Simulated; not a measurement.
Computed properties of Y4Sc2O9 (B-type sites, C2/m)

All numbers come from a plane-wave code. No magnetic order. The prototype was imposed, so other structures may be more stable.

Y4Sc2O9 on the sites of the B-type structure (relaxed group C2/m), relaxed with r2SCAN. Y is surrounded by 7 O at 2.23–2.54 Å; Y is surrounded by 6 O at 2.17–2.38 Å; Sc is surrounded by 7 O at 2.09–2.78 Å; O is surrounded by 3 Y at 2.28–2.39 Å and 2 Sc at 2.36 Å; O is surrounded by 3 Sc at 2.09–2.13 Å and 1 Y at 2.22 Å; O is surrounded by 1 Sc at 2.10 Å and 3 Y at 2.27–2.54 Å; O is surrounded by 4 Y at 2.17–2.35 Å; O is surrounded by 4 Y at 2.38 Å and 2 Sc at 2.78 Å.

Space group C2/m (No. 12). a = 13.755 Å, b = 3.399 Å, c = 8.354 Å, α = 90.00°, β = 99.40°, γ = 90.00°
```
atom  site  symmetry       x       y       z
   Y    4i         m  0.6351  0.0000  0.4824
   Y    4i         m  0.5345  0.5000  0.8185
  Sc    4i         m  0.6983  0.0000  0.1370
   O    4i         m  0.6303  0.5000  0.2801
   O    4i         m  0.8208  0.0000  0.0181
   O    4i         m  0.7929  0.0000  0.3620
   O    4i         m  0.9719  0.5000  0.3445
   O    2b       2/m  0.0000  0.5000  0.0000
```

On this one geometry the levels give:

| level | k mesh | gap (eV) | kind | edges | least direct gap (eV) |
| --- | --- | --- | --- | --- | --- |
| PBE | 8×8×4 | 3.86 | indirect | Γ → Y₂ | 4.10 |
| PBE+SOC | 8×8×4 | 3.86 | indirect | Γ → Y₂ | 4.09 |
| r2SCAN | 8×8×4 | 4.37 | indirect | Γ → Y₂ | 4.58 |
| HSE06 | 4×4×2 | 5.44 | indirect | Γ → Y₂ | 5.73 |
| PBE0 | 4×4×2 | 6.20 | indirect | Γ → Y₂ | 6.49 |

PBE: smearing of 0.02 eV; the others have fixed occupations.
Wave cutoffs: 420 eV, 500 eV (r2SCAN).

The HSE06 gap is indirect, 5.44 eV (Γ to Y₂), below the direct gap of 5.73 eV at Y₂. Spin-orbit coupling changes the PBE gap by 0.00 eV, to 3.86 eV.

r2SCAN covers 32 % of the step from PBE to HSE06. For gaps to 0.1 eV, spin-orbit coupling (up to 0.01 eV here) can be left out. All these functionals give a gap of the same kind, indirect.

r2SCAN (ground state on 6×6×4): The clamped-ion dielectric constant comes out as 4.09, 4.26 and 4.41 along x, y and z. Born charges, averaged over directions: Y +3.76 to +3.81, Sc +3.68, O -2.54 to -2.46 e. The program notes that the ground state's band table doesn't vouch for all the bands that the response reads.

Only the levels marked +SOC include spin-orbit coupling.

The meshes of the hybrids are coarse, so their gaps aren't converged to the digits shown.

Time and hardware: 8 timed runs behind this (inputs of 15 atoms) took 29 s to 6.3 min of wall time each (median 2.2 min), on one NVIDIA H100 GPU, with 2 threads of AMD EPYC 7R13 (Zen 3). Of these: PBE band structure, 29 s; r2SCAN single point, 71 s; HSE06 single point, 2.2 min; PBE0 single point, 2.2 min; r2SCAN relaxation, 4.4 min; PBE relaxation, 6.3 min. The times give a sense of scale, and aren't a controlled comparison. The hosts were shared, and the program was a development build.
